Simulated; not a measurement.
Computed with an electronic-structure code, DFT PBE, scalar-relativistic, plane waves, PAW. All cells share a 420 eV cutoff and Γ-centred k meshes spaced at most about 0.3 Å⁻¹ (about 0.25 or finer for metals, 2π included). No spin polarisation in the final relaxations.

These are static total energies at zero pressure. All come from trial cells, and lower structures may exist.

**Question.** Which of these relaxed structures of Al3Co2Ru is the lowest in energy?
A.

```
CELL_PARAMETERS angstrom
2.91391 0.00000 0.00000
0.00000 2.91391 0.00000
0.00000 0.00000 8.70601
ATOMIC_POSITIONS crystal
Al 0.00000 0.00000 0.00000
Al 0.00000 0.00000 0.32596
Al 0.00000 0.00000 0.67404
Co 0.50000 0.50000 0.16033
Co 0.50000 0.50000 0.83967
Ru 0.50000 0.50000 0.50000
```

B.

```
CELL_PARAMETERS angstrom
4.10994 0.00000 0.00000
-2.05497 3.55931 0.00000
0.00000 0.00000 5.04615
ATOMIC_POSITIONS crystal
Al 0.33333 0.66667 0.32539
Al 0.66667 0.33333 0.67461
Al 0.00000 0.00000 0.00000
Co 0.33333 0.66667 0.83671
Co 0.66667 0.33333 0.16329
Ru 0.00000 0.00000 0.50000
```

**Answer.** B. It has space group P-3m1 (No. 164); the next, A, with space group P4/mmm (No. 123), lies 21 meV/atom higher. Counting all near atoms (those within 1.25 times the shortest distance at each site; a plus sign parts nearer from farther groups), the lowest and the next both have Al 8+6, Co 8+6, Ru 8+6.

Trial moments died out on the coarse mesh in P-3m1 and P4/mmm; another magnetic start might hold. With atoms moved at random, P-3m1 came back. Other cells relaxed within their symmetry can be saddle points. Some candidate types were left out of the draw beforehand, so a known form may be missing.

Wall times with 6 atoms in the input, where recorded: PBE single point (2 runs), 20 to 34 s each; PBE cell relaxation (2 runs), 83 s to 2 min each. They ran on one thread of Intel Xeon at 2.7 GHz. Launch command: `dft run input.yaml --threads 1 --pin off --max-ram 2560MiB --backend cpu --events-out ev --progress --plain --runs-dir out`. This isn't a like-for-like benchmark. The hosts were shared with other jobs. The program was a development build.
